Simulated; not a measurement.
# Structures of B3Pd: which is lowest?

Plane-wave DFT with scalar-relativistic PAW potentials, cutoff 420 eV, Γ-centred meshes chosen by cell and gap, Gaussian smearing with energies taken to zero width. Every cell was relaxed (cell and atoms) in a run of its own, within the symmetry of its start. Functional: PBE.

Relaxed structures (starts from databases or built by putting these elements on another compound's sites):
A. P6/mmm, 4 atoms in the computed cell, a = 3.709 Å, c = 4.157 Å; sites (symmetry × multiplicity) B -6m2 × 2 + 6/mmm × 1, Pd 6/mmm × 1; start: built
B. P6_3/mmc, 8 atoms in the computed cell, a = 3.893 Å, c = 5.941 Å; sites (symmetry × multiplicity) B -6m2 × 2 + 3m. × 4, Pd -6m2 × 2; start: built
C. I4/mmm, 4 atoms in the computed cell, a = 3.263 Å, c = 6.583 Å; sites (symmetry × multiplicity) B -4m2 × 4 + 4/mmm × 2, Pd 4/mmm × 2; start: built

**Question.** Rank them by energy. Could pressure change the order?

**Answer.**
| structure | group | E − E(lowest) (meV/atom) | V (Å³/atom) | gap on mesh (eV) |
| --- | --- | --- | --- | --- |
| B | P6_3/mmc | 0.0 | 9.75 | 0.00 |
| C | I4/mmm | 117 | 8.76 | 0.00 |
| A | P6/mmm | 300 | 12.38 | 0.00 |

B is lowest, 117 meV/atom under C. C is denser by 0.99 Å³/atom, so pressure favours it: ΔE/ΔV, with ΔE in eV and 1 eV/Å³ = 160.2 GPa, gives about 19 GPa for equal enthalpy if both cells were rigid; at such pressures compression changes ΔV much, so this is a scale only. Other structures may lie lower than all of these, and vibrations aren't counted.

Cost: 3 timed runs behind this (PBE cell relaxation; inputs of 4 to 8 atoms) took 23 to 99 s of wall time each, on one thread of Arm Neoverse V2. Launch command: `dft run input.yaml --threads 1 --pin off --max-ram 2560MiB --backend cpu --events-out ev --progress --plain --runs-dir out`. The hosts were shared, so the times are rough. The program was a development build.
